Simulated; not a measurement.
TiAs:

```
Ti As
1.0
     0.00000    2.88157    2.88157
     2.88157    0.00000    2.88157
     2.88157    2.88157    0.00000
Ti As
1 1
Direct
  0.00000 0.00000 0.00000
  0.75000 0.75000 0.75000
```

The cell was built by a generator and needn't be a form met in nature.

| Item | Value |
| --- | --- |
| Program | unnamed code |
| Task | relaxation of cell and atoms |
| Functional | PBE0 |
| Potentials or basis | built-in PAW |
| Cutoff | 420 eV (not typed: the program's choice for these potentials) |
| k mesh | 4 × 4 × 4 |
| Occupations | fermi-dirac, width 0.05 eV |
| Spin | no spin polarisation |

At the start: volume 23.93 Å³/atom.

**Question.** Where does the relaxation end?

**Answer.** It ends after 4 steps and the volume is 23.39 Å³/atom (-2.2 %); space group F-43m (No. 216, to 0.05 Å).

Step by step:
```
step  energy change (eV)  largest force (eV/Å)  volume (Å³)
   1              0.0000                0.0000        47.85
   2             -0.0064                0.0000        46.62
   3             -0.0065                0.0000        46.78
   4             -0.0063                0.0000        46.78
```

Final structure:
```xyz
2
Lattice="0.0000 2.8599 2.8599 2.8599 0.0000 2.8599 2.8599 2.8599 0.0000" Properties=species:S:1:pos:R:3 pbc="T T T"
Ti    0.0000    0.0000    0.0000
As    4.2898    4.2898    4.2898
```

Caveat: the k mesh is coarse (spacing up to 0.47 Å⁻¹), so the values aren't converged, least of all with exact exchange; the plane-wave basis is chosen anew once the cell has moved, so the energies of steps on either side of that aren't comparable; the PAW data sets come from PBE, with cores solved anew for the run's functional, which leaves a small shift of forces and pressure.

Time and hardware: the PBE0 cell relaxation behind this (2 atoms in its input) took 23 s of wall time on one NVIDIA H100 GPU, with 2 threads of AMD EPYC 7R13 (Zen 3). The host was shared with other jobs. The program was a development build.
